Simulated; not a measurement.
Crystal: ZnO.

```
CELL_PARAMETERS angstrom
1.43323 -3.52708 0.00000
1.43323 3.52708 0.00000
0.00000 0.00000 2.83849
ATOMIC_POSITIONS crystal
Zn 0.00000 0.00000 0.00000
O 0.50000 0.50000 0.50000
```

The cell was built by a generator and needn't be a form met in nature.

```yaml
Program: an electronic-structure code
Task: relaxation of cell and atoms
Functional: LDA
Potentials_or_basis: built-in PAW
Cutoff: "420 eV (not typed: the program's choice for these potentials)"
k_mesh: 10 × 10 × 9
Occupations: fermi-dirac, width 0.05 eV
Spin: no spin polarisation
```

At the start: volume 14.35 Å³/atom.

Task: Where does the relaxation end?

Result: It ends after 12 steps and the volume is 11.22 Å³/atom (-21.8 %); space group Cmmm (No. 65, to 0.05 Å).

The path:
| step | energy change (eV) | largest force (eV/Å) | volume (Å³) |
| --- | --- | --- | --- |
| 1 | 0.0000 | 0.0000 | 28.70 |
| 2 | -0.0670 | 0.0000 | 26.74 |
| 3 | -0.1004 | 0.0000 | 24.79 |
| 4 | -0.1137 | 0.0000 | 23.51 |
| 5 | -0.1186 | 0.0000 | 23.11 |
| 6 | -0.1191 | 0.0000 | 23.05 |
| 7 | -0.1095 | 0.0000 | 23.05 |
| 8 | -0.1141 | 0.0000 | 22.44 |
| 9 | -0.1136 | 0.0000 | 22.55 |
| 10 | -0.1112 | 0.0000 | 22.55 |
| 11 | -0.1119 | 0.0000 | 22.43 |
| 12 | -0.1113 | 0.0000 | 22.43 |

Final structure:
```
Zn O
1.0
     1.41835   -2.87358    0.00000
     1.41835    2.87358    0.00000
     0.00000    0.00000    2.75203
Zn O
1 1
Direct
  0.00000 0.00000 0.00000
  0.50000 0.50000 0.50000
```

Caveat: the volume moved by over 15 %; the plane-wave basis is chosen anew once the cell has moved, so the energies of steps on either side of that aren't comparable; the pressure holds a Pulay correction of +0.9 GPa for the finite cutoff; the PAW data sets come from PBE, with cores solved anew for the run's functional, which leaves a small shift of forces and pressure.

Cost: the LDA cell relaxation behind this (2 atoms in its input) took 40 s (wall time) on 2 threads of Intel Xeon Platinum 8259CL (Skylake/Cascade Lake), with a peak memory of 0.43 GiB. Command: `dft run input.yaml --threads 2 --pin off --max-ram 5632MiB --backend cpu --events-out ev --progress --plain --runs-dir out`. The host was shared, so the time is rough. The program was a development build.
